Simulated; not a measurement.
The calculation used DFT PBE, scalar-relativistic, plane waves, PAW. Several structures of TiAl₃F were relaxed, and the powder pattern of one of them was computed from 10° to 70° in 2θ (λ = 1.5406 Å; lines under 1 % are left out).

Cu Kα1 powder pattern (kinematic, no thermal factors).
| 2θ (°) | relative intensity |
| --- | --- |
| 16.98 | 100 |
| 19.61 | 16 |
| 20.71 | 24 |
| 26.90 | 2 |
| 34.35 | 38 |
| 34.98 | 26 |
| 36.91 | 31 |
| 39.13 | 6 |
| 39.83 | 18 |
| 39.86 | 5 |
| 40.45 | 8 |
| 40.89 | 18 |
| 42.13 | 4 |
| 43.59 | 9 |
| 49.84 | 19 |
| 51.30 | 23 |
| 52.59 | 4 |
| 53.59 | 14 |
| 55.42 | 13 |
| 55.45 | 3 |
| 57.07 | 4 |
| 57.68 | 1 |
| 58.41 | 7 |
| 61.46 | 2 |
| 64.73 | 1 |
| 65.26 | 4 |
| 65.97 | 4 |
| 66.85 | 14 |
| 67.95 | 2 |
| 67.98 | 1 |
| 68.89 | 2 |

Task: Which structure gives it?
1.

Space group Cmmm (No. 65). a = 4.867 Å, b = 9.045 Å, c = 5.217 Å, α = 90.00°, β = 90.00°, γ = 90.00°
| atom | site | symmetry | x | y | z |
| --- | --- | --- | --- | --- | --- |
| Ti | 2a | mmm | 0.0000 | 0.0000 | 0.0000 |
| Al | 4i | m2m | 0.5000 | 0.2135 | 0.0000 |
| Al | 2d | mmm | 0.0000 | 0.0000 | 0.5000 |
| F | 2b | mmm | 0.5000 | 0.0000 | 0.0000 |

2.

Space group Pm-3m (No. 221). a = 4.250 Å, b = 4.250 Å, c = 4.250 Å, α = 90.00°, β = 90.00°, γ = 90.00°
| atom | site | symmetry | x | y | z |
| --- | --- | --- | --- | --- | --- |
| Ti | 1a | m-3m | 0.0000 | 0.0000 | 0.0000 |
| Al | 3c | 4/mm.m | 0.0000 | 0.5000 | 0.5000 |
| F | 1b | m-3m | 0.5000 | 0.5000 | 0.5000 |

3.

Space group P6/mmm (No. 191). a = 5.555 Å, b = 5.555 Å, c = 3.854 Å, α = 90.00°, β = 90.00°, γ = 120.00°
| atom | site | symmetry | x | y | z |
| --- | --- | --- | --- | --- | --- |
| Ti | 1a | 6/mmm | 0.0000 | 0.0000 | 0.0000 |
| Al | 3f | mmm | 0.5000 | 0.0000 | 0.0000 |
| F | 1b | 6/mmm | 0.0000 | 0.0000 | 0.5000 |

Result: 1. Its strongest line, at 2θ = 16.98°, has d = λ/(2 sin θ) = 5.217 Å and is the (0 0 1) reflection of the conventional Cmmm cell with a = 4.867 Å, b = 9.045 Å, c = 5.217 Å. The others have their strongest lines at 36.6° (2); 37.4° (3).

The cells needn't be stable.
